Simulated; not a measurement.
Level of theory: DFT PBE, scalar-relativistic, plane waves, PAW. Settings: cutoff 420 eV, Γ-centred meshes spaced at most about 0.3 Å⁻¹, and about 0.25 Å⁻¹ or finer for metals (2π included), Gaussian smearing. No spin polarisation in the final relaxations.

Temperature and zero-point effects are left out.

Compare these two cells of Be2CdO3, each relaxed at this level.

A.

```
CELL_PARAMETERS angstrom
2.66446 -3.87043 0.00000
2.66446 3.87043 0.00000
0.00000 0.00000 2.79941
ATOMIC_POSITIONS crystal
Be 0.64328 0.35672 0.00000
Be 0.35672 0.64328 0.00000
Cd 0.00000 0.00000 0.00000
O 0.00000 0.50000 0.00000
O 0.50000 0.00000 0.00000
O 0.50000 0.50000 0.50000
```

B.

```
CELL_PARAMETERS angstrom
5.17569 0.00000 0.00000
-2.58785 4.48228 0.00000
0.00000 0.00000 3.11990
ATOMIC_POSITIONS crystal
Be 0.66667 0.33333 0.00000
Be 0.33333 0.66667 0.00000
Cd 0.00000 0.00000 0.50000
O 0.50000 0.00000 0.00000
O 0.00000 0.50000 0.00000
O 0.50000 0.50000 0.00000
```

Problem. Which would you expect to be lower, and how large is the difference?

Solution. A is lower, by 134 meV/atom. A has space group Cmmm (No. 65), 9.6 Å³/atom and no gap on its mesh; B has space group P6/mmm (No. 191), 12.1 Å³/atom and no gap. Counting O atoms around Be and Cd (those within 1.25 times the shortest such distance or 1.15 times the sum of covalent radii; a plus sign parts nearer from farther groups; the shortest distance is added where it is long for a bond), A has Be 2+2, Cd 4 and B has Be 3, Cd 12 from 3.0 Å. The denser one is the lower, and pressure would at first widen the difference. In A, around Be lie 2 O at 1.57 Å, 2 O at 1.79 Å, 1 Be at 2.22 Å, 3 Cd at 2.76–2.89 Å and 2 Be at 2.80 Å; Cd is surrounded by 4 O at 2.35 Å, 6 Be at 2.76–2.89 Å, 2 Cd at 2.80 Å and 4 O at 3.01 Å; O on a site of symmetry 2/m is surrounded by 2 Be at 1.57 Å and 2 Cd at 2.35 Å; 1 more site not described. In B, Be has 3 O at 1.49 Å, 5 Be at 2.99–3.12 Å and 6 Cd at 3.37 Å; Cd has 12 O at 3.02 Å, 2 Cd at 3.12 Å and 12 Be at 3.37 Å; O has 2 Be at 1.49 Å, 4 O at 2.59 Å and 4 Cd at 3.02 Å. Both come from invented guesses.

No dispersion correction is applied, so the spacing and binding between layers, chains or molecules are poorly described (P6/mmm), and this can change margins and order among such cells. The zero gap of Cmmm, P6/mmm may come from the functional, which often closes small gaps, or the cell may be a true semimetal. A magnetic state wasn't ruled out in cells without spin, among them P6/mmm. Cells relaxed within their symmetry can be saddle points.

Cost: of two of the runs behind this (PBE cell relaxation; inputs of 6 atoms), the shorter needed 84 s of wall time and the longer 2.1 min, on one thread of Intel Xeon Platinum 8259CL (Skylake/Cascade Lake). Launch command: `dft run input.yaml --threads 1 --pin off --max-ram 2560MiB --backend cpu --events-out ev --progress --plain --runs-dir out`. The hosts were shared, and the program was a development build.
